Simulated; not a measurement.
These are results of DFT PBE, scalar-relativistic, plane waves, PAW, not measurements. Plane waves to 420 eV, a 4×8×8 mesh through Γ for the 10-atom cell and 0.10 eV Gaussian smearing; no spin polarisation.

Energies over the elements count from the elements' standard structures at the same level, with no fitted energy shifts. The references include black phosphorus.

Question: Suggest a trial structure for an orthorhombic metal with formula Cd3P2, with a formation energy near −0.07 eV/atom and about 24 Å³ per atom, in a cell of 10 atoms.

Answer: Cd3P2, space group Aea2 (No. 41). Around Cd on a site of symmetry 2 lie 4 P at 2.62–2.73 Å; around Cd on a site of symmetry 1 lie 3 P at 2.55–2.68 Å; around P lie 5 Cd at 2.55–2.73 Å.

```cif
data_structure
_symmetry_space_group_name_H-M 'Aea2'
_symmetry_Int_Tables_number 41
_cell_length_a 12.2766
_cell_length_b 6.3256
_cell_length_c 6.3080
_cell_angle_alpha 90.000
_cell_angle_beta 90.000
_cell_angle_gamma 90.000
_cell_volume 489.86
loop_
_atom_site_label
_atom_site_type_symbol
_atom_site_symmetry_multiplicity
_atom_site_Wyckoff_symbol
_atom_site_fract_x
_atom_site_fract_y
_atom_site_fract_z
_atom_site_occupancy
Cd1 Cd 4 a 0.50000 0.00000 0.96660 1
Cd2 Cd 8 b 0.20200 0.08070 0.90616 1
P1 P 8 b 0.38080 0.25302 0.73462 1
```

The volume per atom is 24.49 Å³. The density is 5.41 g/cm³ and the energy over the elements is −0.07 eV/atom. The gap on the 4×8×8 mesh of the 10-atom cell is 0.03 eV by band count, less than the smearing, so the run treats it as a metal.

The cell was found from a structure generator's guess, not taken from experiment. The answer needn't be unique; the calculation gave this one.

The reference form of P is held partly by dispersion forces, which this level lacks. This cell was reached by moving the atoms of another relaxed cell at random and relaxing again, last within the group found; it had no such test of its own.

Wall times with 10 atoms in the input, where recorded: PBE single point, 8.3 s; PBE cell relaxation (2 runs), 33 s to 4.9 min each. They ran on one thread of Intel Xeon 6975P-C (Granite Rapids). Launch command: `dft run input.yaml --threads 1 --pin off --max-ram 2048MiB --backend cpu --events-out ev --progress --plain --runs-dir out`. The times give a sense of scale, and aren't a controlled comparison. The hosts were shared, so the times are rough. The program was a development build.
